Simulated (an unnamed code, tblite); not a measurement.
Zr2CO2: GFN2-xTB, run from Python

These are simulated results from tblite 0.8.0, not measurements. The cell was built from a prototype and was relaxed with r2SCAN in plane waves (unnamed code). It may be hypothetical. It is a single sheet, repeated along a and b, with vacuum along c. All runs are without spin polarisation.

In-plane lattice: a = 3.301 Å, b = 3.301 Å, γ = 120.0°; thickness between the outer nuclei 4.61 Å. C has 6 Zr at 2.36 Å; Zr has 3 O at 2.11 Å and 3 C at 2.36 Å; O has 3 Zr at 2.11 Å.

tblite solves periodic systems at the zone centre alone, so the script builds a cluster of 3×3×1 conventional cells (45 atoms), which folds in a coarse mesh of k points.

The script, run.py:

```python
import json
from ase import Atoms
from ase.build import make_supercell
from ase.units import Bohr, GPa, Hartree
from tblite.interface import Calculator

atoms = Atoms(['C', 'Zr', 'Zr', 'O', 'O'],
              cell=[[3.30147329, 0.0, 0.0], [-1.65073665, 2.85915974, 0.0], [0.0, 0.0, 33.2]],
              scaled_positions=[[0.0, 0.0, 0.301204819], [0.333333333, 0.666666667, 0.343343943], [0.666666667, 0.333333333, 0.259065695], [0.666666667, 0.333333333, 0.370660444], [0.333333333, 0.666666667, 0.231749195]],
              pbc=True)
cluster = make_supercell(atoms, [[3, 0, 0], [0, 3, 0], [0, 0, 1]])
calc = Calculator('GFN2-xTB', cluster.numbers, cluster.positions / Bohr, lattice=cluster.cell[:] / Bohr, periodic=cluster.pbc)
calc.set('temperature', 0.02 / Hartree)
calc.set('max-iter', 150)
res = calc.singlepoint()
levels = res.get('orbital-energies') * Hartree
nv = round(res.get('orbital-occupations').sum() / 2)
cells = len(cluster) // len(atoms)
out = {'energy_per_cell': res.get('energy') * Hartree / cells, 'homo': levels[nv - 1], 'lumo': levels[nv],
       'stress': (-res.get('virial') * Hartree / cluster.get_volume() / GPa).tolist(), 'charges': res.get('charges')[:len(atoms)].tolist(), 'electrons': 2 * nv / cells}
json.dump(out, open('results.json', 'w'))
for key, value in out.items():
    print(key, value)
```

Command: `python run.py`.

What it printed:

```
------------------------------------------------------------
  cycle        total energy    energy error   density error
------------------------------------------------------------
      1     -115.8279753689  -1.1633112E+02   5.8906619E-01
      2     -115.4575848972   3.7039047E-01   4.3771763E-01
      3     -118.5391878430  -3.0816029E+00   2.7070070E-01
      4     -120.2366780310  -1.6974902E+00   1.9149860E-01
      5     -117.8418800019   2.3947980E+00   2.6342730E-01
      6     -120.2303671228  -2.3884871E+00   6.5910278E-02
      7     -120.2743440628  -4.3976940E-02   3.6513917E-02
      8     -120.3350607150  -6.0716652E-02   2.3232499E-02
      9     -120.3362794729  -1.2187579E-03   1.9087659E-02
     10     -120.3372038280  -9.2435508E-04   1.7215190E-02
     11     -120.3430899214  -5.8860934E-03   6.7134181E-03
     12     -120.3440762062  -9.8628481E-04   8.6179853E-04
     13     -120.3433052233   7.7098292E-04   6.4127243E-03
     14     -120.3440280144  -7.2279114E-04   1.7013318E-03
     15     -120.3440908842  -6.2869764E-05   2.4163846E-04
     16     -120.3440926300  -1.7457515E-06   9.0991696E-05
     17     -120.3440926330  -3.0075142E-09   8.5663705E-05
     18     -120.3440926929  -5.9948576E-08   5.3699590E-05
     19     -120.3440927163  -2.3425841E-08   3.6272123E-05
     20     -120.3440927092   7.1621145E-09   4.2071788E-05
     21     -120.3440927283  -1.9164858E-08   1.9706305E-05
------------------------------------------------------------

energy_per_cell -363.85884033145305
homo -9.627697413857415
lumo -9.031558827631661
stress [[2.494718176231378, -0.0002555332747173402, -3.2574374450134413e-06], [-0.0002555332747173909, 2.494423006662637, 1.8820759723213436e-06], [-3.2574374449308763e-06, 1.882075972160423e-06, 2.3043721316875474]]
charges [-0.9533237147221467, 1.2283308494692289, 1.228323726987463, -0.7516621522363989, -0.7516634059819898]
electrons 24.0
```

The cycle table is in hartree for the whole cluster, and the lines after it are in eV (the energy for one cell). The printed stress is in GPa and positive in compression, and the pressure is its mean diagonal, here averaged over the vacuum too.

GFN2-xTB gives a gap of 0.60 eV. On the same cell, plane-wave PBE (unnamed code, 12×12×1 k points and the special points) gives a gap of 0.97 eV and r2SCAN a gap of 1.25 eV; on shared hosts these took about 11 and 29 core-seconds on the 5-atom cell. Semilocal gaps usually lie below measured ones. xTB was fitted to molecules, so gaps, charges and pressures of solids can be far off, and the gap also depends on the size of the cluster.

xTB was fitted mostly to molecules, and a small cluster samples few k points, so gaps, pressures and kinks along a curve can be far from a solid's.

The runs are scalar-relativistic, without spin-orbit coupling.
